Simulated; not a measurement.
The numbers come from plane-wave PAW DFT: PBE, with U_eff = 5.85 eV on Co d (all-electron-ortho-atomic projectors), collinear spin, 420 eV, 6×6×6 Γ-centred k points, fermi-dirac occupations (width 0.1 eV). Nothing was relaxed.

Computed maps in the lattice plane spanned by b (left to right, 3.90 Å, 12 points from zero) and c (bottom to top, 3.90 Å, 12 points from zero), 90° apart, at height 0.000 along a. The fields are smooth PAW ones with compensation charges, not the true ones near nuclei.

Valence density. Digits on a logarithmic scale: 0 up to 0.03 e/Å³, each further digit a factor of 1.6, 9 from 1.3 e/Å³ up:
```
999689998699
997568986569
765445654456
986433333468
998532123589
999631113699
998532123589
986433333468
765445654456
996568986579
999689998699
999799999799
```

Problem. The cell is SrCoO3. Which atoms lie within 0.2 Å of this plane, and where (fractions of b and c)?

Solution. Co at (0.00, 0.00), O at (0.50, 0.00), O at (0.00, 0.50). The whole cell:
```
Co O Sr
1.0
     3.90214    0.00000    0.00000
     0.00000    3.90214    0.00000
     0.00000    0.00000    3.90214
Co O Sr
1 3 1
Direct
  0.00000 0.00000 0.00000
  0.50000 0.00000 0.00000
  0.00000 0.50000 0.00000
  0.00000 0.00000 0.50000
  0.50000 0.50000 0.50000
```

Magnetic state (reached from a saved solution, and it need not be the lowest): Co1 up, O2 down, O3 down, O4 down.

Origin: a known structure type with other elements, at an estimated volume, so it need not be a known compound.

The run behind this (5 atoms in its input) took 2.4 min (wall time) on one thread of Intel Xeon Platinum 8259CL (Skylake/Cascade Lake). Launch command: `dft run input.yaml --threads 1 --pin off --max-ram 2560MiB --backend cpu --events-out ev --progress --plain --runs-dir out`. The host was shared, so the time is rough. The program was a development build.
